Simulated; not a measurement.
PbCl2 in the 3R-MoS2-type structure, relaxed with r2SCAN+rVV10, was run under altered settings. All numbers are computed, without spin polarisation but where a row says otherwise.

```yaml
crystal:
  lattice:
    - [2.05182, 1.18462, 6.19614]
    - [-2.05182, 1.18462, 6.19614]
    - [0.00000, -2.36923, 6.19614]
  atoms:
    - { symbol: Pb, position: [0.00012, 0.00012, 0.00012] }
    - { symbol: Cl, position: [0.42481, 0.42481, 0.42481] }
    - { symbol: Cl, position: [0.24174, 0.24174, 0.24174] }
```

The base run's other keys:
```yaml
kpoints:
  mp_grid: { grid: [4, 4, 4] }
hamiltonian:
  xc: hse06
scf:
  occupations: { method: fixed }
  n_extra_bands: 4
```

It takes 13 iterations with 1737 plane waves at 420 eV and 13 k points, and leaves a mean stress of +1.06 GPa. The gap over this mesh is 4.098 eV.

Outcomes, with energy and stress as changes against the base:
```tsv
setting	outcome	ΔF (meV/atom)	Δ mean stress (GPa)	gap on the mesh (eV)	iterations
PBE hybrid, exx coeff 0.4, unscreened	converged	–	-0.4	5.770	17
hamiltonian.xc: hiss	refused	–	–	–	–
hamiltonian.xc: pbe0	converged	–	0.0	4.800	14
PBE hybrid, exx coeff 1.5, omega 0.1 1/Å	refused	–	–	–	–
scf.mixing.beta: 1.0	converged	0.0	0.0	4.098	14
scf.occupations: methfessel_paxton 0.05	converged	0.0	0.0	4.098	13
```
A dash marks a value that wasn't obtained or can't be compared. Stress is positive in compression.

- PBE hybrid, exx coeff 0.4, unscreened. That is 40 % exact exchange, at all ranges, against HSE06's 25 % screened at 0.208 1/Å. The mean stress moves by -0.4 GPa and the gap on the mesh by +1.672 eV (to 5.770). Totals of different functionals aren't comparable.
- hamiltonian.xc: hiss. The input is refused before any iteration. Error: inconsistent input (scf.exx.singularity, hamiltonian.xc): left to auto with a screened hybrid — auto would keep the own limit of the kernel of several ranges that all end (none), and with it the interaction's periodic images, which move energies and levels by what the mesh and the cell leave; type `singularity […]
- hamiltonian.xc: pbe0. The mean stress moves by 0.0 GPa and the gap on the mesh by +0.702 eV (to 4.800). It's another functional on the same cell, so totals aren't comparable.
- PBE hybrid, exx coeff 1.5, omega 0.1 1/Å. The program doesn't start. Error: invalid value for `hamiltonian.xc.exx.coeff`: must be finite and in (0, 1]; got 1.5

Within 1 meV an atom, 0.1 GPa and 0.005 eV of the base stay: scf.mixing.beta: 1.0; scf.occupations: methfessel_paxton 0.05.

Spin-orbit coupling is left out; in compounds of Pb, Bi, Tl or Hg it can lower a gap by up to about 1 eV, split its edges or invert the bands.

The stress of a hybrid is loosely converged in these runs.

The meshes of the hybrids are coarse, so their gaps aren't converged to the digits shown.
